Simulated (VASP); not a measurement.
# PbO₂: training a force field on the fly

PbO₂, P4_2/mnm (no. 136), 48 atoms in the cell. PBE, machine-learned force field trained on the fly; PAW potentials Pb, O (PBE set).

## Input

INCAR.step1:
```
SYSTEM = PbO2
PREC = Normal
ENCUT = 450
EDIFF = 1E-5
LREAL = Auto
ALGO = Fast
NELMIN = 4
NELM = 100
ISYM = 0
ISMEAR = 0
SIGMA = 0.05
LWAVE = .FALSE.
LCHARG = .FALSE.
IBRION = 0
ISIF = 2
TEBEG = 1050
POTIM = 2.0
RANDOM_SEED = 825514 0 0
MDALGO = 1
ANDERSEN_PROB = 0.1
NSW = 80
ML_LMLFF = .TRUE.
ML_MODE = train
ML_CTIFOR = 1E-6
ML_ICRITERIA = 0
ML_NMDINT = 1
```

INCAR.step2:
```
SYSTEM = PbO2
PREC = Normal
ENCUT = 450
EDIFF = 1E-5
LREAL = Auto
ALGO = Fast
NELMIN = 4
NELM = 100
ISYM = 0
ISMEAR = 0
SIGMA = 0.05
LWAVE = .FALSE.
LCHARG = .FALSE.
IBRION = 0
ISIF = 2
TEBEG = 630
POTIM = 2.0
RANDOM_SEED = 1445 0 0
MDALGO = 3
LANGEVIN_GAMMA = 10 10
NSW = 1500
TEEND = 1312
ML_LMLFF = .TRUE.
ML_MODE = train
ML_CTIFOR = 0.02
```

INCAR.step3:
```
SYSTEM = PbO2
PREC = Normal
ENCUT = 450
EDIFF = 1E-5
LREAL = Auto
ALGO = Fast
NELMIN = 4
NELM = 100
ISYM = 0
ISMEAR = 0
SIGMA = 0.05
LWAVE = .FALSE.
LCHARG = .FALSE.
ML_LMLFF = .TRUE.
ML_MODE = refit
```

INCAR.step4:
```
SYSTEM = PbO2
PREC = Normal
ENCUT = 450
ISYM = 0
ISMEAR = 0
SIGMA = 0.05
LWAVE = .FALSE.
LCHARG = .FALSE.
ML_LMLFF = .TRUE.
ML_MODE = run
NWRITE = 2
IBRION = -1
NSW = 0
```

INCAR.step5:
```
SYSTEM = PbO2
PREC = Normal
ENCUT = 450
EDIFF = 1E-5
LREAL = Auto
ALGO = Fast
NELMIN = 4
NELM = 100
ISYM = 0
ISMEAR = 0
SIGMA = 0.05
LWAVE = .FALSE.
LCHARG = .FALSE.
```

INCAR.step6:
```
SYSTEM = PbO2
PREC = Normal
ENCUT = 450
ISYM = 0
ISMEAR = 0
SIGMA = 0.05
LWAVE = .FALSE.
LCHARG = .FALSE.
ML_LMLFF = .TRUE.
ML_MODE = run
NWRITE = 0
IBRION = 2
NSW = 300
EDIFFG = -2E-4
ISIF = 2
```

INCAR.step9, as INCAR.step6 but for:
```
- IBRION = 2
- NSW = 300
- EDIFFG = -2E-4
+ IBRION = 6
+ NFREE = 2
+ POTIM = 0.01
+ NSW = 1
+ PHON_LMC = .TRUE.
+ PHON_NSTRUCT = -1
```

KPOINTS:
```
k-points
0
Gamma
  1 1 1
```

POSCAR.step1:
```
PbO2
1.0
    9.9899197400      0.0000000000      0.0000000000
    0.0000000000      9.9899197400      0.0000000000
    0.0000000000      0.0000000000      6.8180019200
Pb O
16 32
Direct
    0.2503659700      0.2471548300      0.2560600800
    0.2508326500      0.2499401500      0.7543749300
    0.2550985100      0.7488100100      0.2639931000
    0.2516455600      0.7435104100      0.7373620800
    0.7522882700      0.2418108600      0.2426235300
    0.7446189700      0.2480669600      0.7480517400
    0.7497124200      0.7543768200      0.2610951000
    0.7564839200      0.7484027800      0.7515048800
    0.0077151900     -0.0076394100     -0.0020202100
    0.0051172700     -0.0056272000      0.5071852900
   -0.0061531700      0.4909506400     -0.0063838700
    0.0029317700      0.5007932600      0.5056189800
    0.4995009500     -0.0034193400      0.0069519100
    0.5022144400     -0.0041162700      0.5138468700
    0.4984140200      0.5033833100      0.0026356700
    0.5037396000      0.5009057700      0.4924499900
    0.3407410600      0.3541045800     -0.0058970700
    0.3497226500      0.3500365600      0.5126668200
    0.3471059300      0.8412322800     -0.0049204500
    0.3530816400      0.8436568900      0.4964027200
    0.8464226800      0.3403008500     -0.0018116900
    0.8304329500      0.3408530700      0.4967097300
    0.8445210500      0.8456940600     -0.0013959500
    0.8450733200      0.8461826600      0.4840901500
    0.3918345900      0.1010176800      0.2445215500
    0.3949104200      0.0991881300      0.7418656700
    0.4111978900      0.6004509200      0.2368614900
    0.4065175900      0.5919892500      0.7541491000
    0.9040448500      0.0927170500      0.2476279900
    0.9044003400      0.0938985700      0.7544631500
    0.9032518400      0.5925192600      0.2562609800
    0.9067777000      0.5914932200      0.7495276600
    0.0869498600      0.4103546100      0.2488156500
    0.0977452000      0.4076564000      0.7420221200
    0.0903188600      0.9069366500      0.2614010200
    0.0981768300      0.9064568400      0.7465409500
    0.6007438700      0.4096492400      0.2615556500
    0.5926790100      0.4044309700      0.7498253300
    0.5957450700      0.9025422100      0.2512110600
    0.5941955600      0.9029779400      0.7347164200
    0.1512198100      0.1599993100      0.0053624800
    0.1643200800      0.1420311800      0.5010290600
    0.1498616100      0.6509747300      0.0018489200
    0.1500125000      0.6552991900      0.4929732800
    0.6570977600      0.1632120700     -0.0002708800
    0.6536346000      0.1581329800      0.4905196100
    0.6548704800      0.6617497600      0.0030127400
    0.6582235500      0.6513451700      0.4988990500
```

Commands (each step's output is kept before the next begins):
```
cat potpaw_PBE.64/Pb/POTCAR potpaw_PBE.64/O/POTCAR > POTCAR
cp INCAR.step1 INCAR
cp POSCAR.step1 POSCAR
mpirun -np 8 vasp_gam > vasp.out
cp ML_ABN ../ML_AB
cp CONTCAR POSCAR
cp ../ML_AB ML_AB
cp INCAR.step2 INCAR
mpirun -np 8 vasp_gam > vasp.out
cp ML_ABN ../ML_AB
cp CONTCAR POSCAR
cp ../ML_AB ML_AB
cp INCAR.step3 INCAR
mpirun -np 8 vasp_gam > vasp.out
cp ML_FFN ../ML_FF
cp ../ML_FF ML_FF
rm ML_AB
cp INCAR.step4 INCAR
mpirun -np 8 vasp_gam > vasp.out
cp INCAR.step5 INCAR
mpirun -np 8 vasp_gam > vasp.out
cp INCAR.step6 INCAR
cp POSCAR.step1 POSCAR
mpirun -np 8 vasp_gam > vasp.out
cp CONTCAR ../POSCAR.min
cp CONTCAR POSCAR
cp INCAR.step5 INCAR
mpirun -np 8 vasp_gam > vasp.out
cp INCAR.step4 INCAR
mpirun -np 8 vasp_gam > vasp.out
cp INCAR.step9 INCAR
mpirun -np 8 vasp_gam > vasp.out
cp DYNMATFULL ../DYNMATFULL
```

## Result

- Force error of the fit (eV/Å): 0.051
- Energy error of the fit (eV/atom): 0.0007
- DFT steps: 186

The training runs are MD at 630 to 1312 K, 3.2 ps in all.

Between the last frame of the training run and the structure relaxed on the force field, the force field gives 8.070 eV and DFT 8.137 eV.

So the force field is off by 0.07 eV there.

ML_LOGFILE.step1:
```
# STATUS This line describes the overall status of each step.
# STATUS
# STATUS nstep ..... MD time step or input structure counter
# STATUS state ..... One-word description of step action
# STATUS             - "accurate"  (1) : Errors are low, force field is used
# STATUS             - "threshold" (2) : Errors exceeded threshold, structure is sampled from ab initio
# STATUS             - "learning"  (3) : Stored configurations are used for training force field
# STATUS             - "critical"  (4) : Errors are high, ab initio sampling and learning is enforced
# STATUS             - "predict"   (5) : Force field is used in prediction mode only, no error checking
# STATUS             - "predfast"  (6) : Prediction mode only, no error checking, no error estimates
# STATUS             - "interval"  (7) : Errors exceeded threshold, but too close to last sampling (ML_NMDINT)
# STATUS is ........ Integer representation of above one-word description (integer in parenthesis)
# STATUS doabin .... Perform ab initio calculation (T/F)
# STATUS iff ....... Force field available (T/F, False after startup hints to possible convergence problems)
[... 34 lines left out ...]
BEEF                   77   4.69813051E-06   2.23299926E-02   1.06366485E-02   1.00000000E-06   2.56947814E-01   1.64656658E-01
BEEF                   78   4.81507523E-06   2.20373260E-02   1.08656366E-02   1.00000000E-06   2.59716607E-01   1.68700907E-01
BEEF                   79   4.85727060E-06   2.41175542E-02   1.10700419E-02   1.00000000E-06   2.59439590E-01   1.70653265E-01
BEEF                   80   5.03643178E-06   2.75004739E-02   1.14919130E-02   1.00000000E-06   2.61000914E-01   1.74993614E-01
ERR                    77   5.08389968E-04   4.13731120E-02   4.49351217E-01
ERR                    78   4.55603693E-04   4.17753406E-02   4.60676805E-01
ERR                    79   5.04168360E-04   4.20929345E-02   4.62177449E-01
ERR                    80   4.56889915E-04   4.28288368E-02   4.70093356E-01
```

ML_LOGFILE.step2:
```
# STATUS This line describes the overall status of each step.
# STATUS
# STATUS nstep ..... MD time step or input structure counter
# STATUS state ..... One-word description of step action
# STATUS             - "accurate"  (1) : Errors are low, force field is used
# STATUS             - "threshold" (2) : Errors exceeded threshold, structure is sampled from ab initio
# STATUS             - "learning"  (3) : Stored configurations are used for training force field
# STATUS             - "critical"  (4) : Errors are high, ab initio sampling and learning is enforced
# STATUS             - "predict"   (5) : Force field is used in prediction mode only, no error checking
# STATUS             - "predfast"  (6) : Prediction mode only, no error checking, no error estimates
# STATUS             - "interval"  (7) : Errors exceeded threshold, but too close to last sampling (ML_NMDINT)
# STATUS is ........ Integer representation of above one-word description (integer in parenthesis)
# STATUS doabin .... Perform ab initio calculation (T/F)
# STATUS iff ....... Force field available (T/F, False after startup hints to possible convergence problems)
[... 34 lines left out ...]
BEEF                 1497   7.71636884E-06   4.27206760E-02   1.68321687E-02   4.24059506E-02   5.49989156E-01   4.21118730E-01
BEEF                 1498   7.57912736E-06   4.24057244E-02   1.65608340E-02   4.24059506E-02   5.40402264E-01   4.14880869E-01
BEEF                 1499   7.36293773E-06   4.15493898E-02   1.61316887E-02   4.24059506E-02   5.29255802E-01   4.06914614E-01
BEEF                 1500   6.98043745E-06   3.84771445E-02   1.50022292E-02   4.28178490E-02   4.21778651E-01   3.16930796E-01
ERR                  1375   8.38564099E-04   5.53415256E-02   7.75975516E-01
ERR                  1425   8.39507039E-04   5.62085909E-02   7.92234488E-01
ERR                  1475   9.36079823E-04   5.70071575E-02   8.15717150E-01
ERR                  1500   9.34112292E-04   5.72868174E-02   8.17413928E-01
```

ML_LOGFILE.step3:
```
# STATUS This line describes the overall status of each step.
# STATUS
# STATUS nstep ..... MD time step or input structure counter
# STATUS state ..... One-word description of step action
# STATUS             - "accurate"  (1) : Errors are low, force field is used
# STATUS             - "threshold" (2) : Errors exceeded threshold, structure is sampled from ab initio
# STATUS             - "learning"  (3) : Stored configurations are used for training force field
# STATUS             - "critical"  (4) : Errors are high, ab initio sampling and learning is enforced
# STATUS             - "predict"   (5) : Force field is used in prediction mode only, no error checking
# STATUS             - "predfast"  (6) : Prediction mode only, no error checking, no error estimates
# STATUS             - "interval"  (7) : Errors exceeded threshold, but too close to last sampling (ML_NMDINT)
# STATUS is ........ Integer representation of above one-word description (integer in parenthesis)
# STATUS doabin .... Perform ab initio calculation (T/F)
# STATUS iff ....... Force field available (T/F, False after startup hints to possible convergence problems)
[... 19 lines left out ...]
# BEEF bee_max_stress ... Bayesian error estimate of stresses (max) (kB)
# BEEF bee_ave_stress ... Bayesian error estimate of stresses (average) (kB)
# BEEF              nstep       bee_energy    bee_max_force    bee_ave_force        threshold   bee_max_stress   bee_ave_stress
# BEEF                  2                3                4                5                6                7                8
# SPRSC This line shows the results of sparsification regarding the number
# SPRSC of reference structures and local reference configurations.
# SPRSC
STATUS                  0  learning  3      T      F         0         0
STATUS                  1  accurate  1      F      T         1         1
SPRSC                   0       185       185 Pb       559       559 O       1299      1299
ERR                     0   7.39991248E-04   5.14247227E-02   6.68724544E-01
```

VASP 6.6.1 took 2796 s on 8 cores (Intel Xeon Platinum 8259CL @ 2.50GHz (Skylake/Cascade Lake)), a shared host.
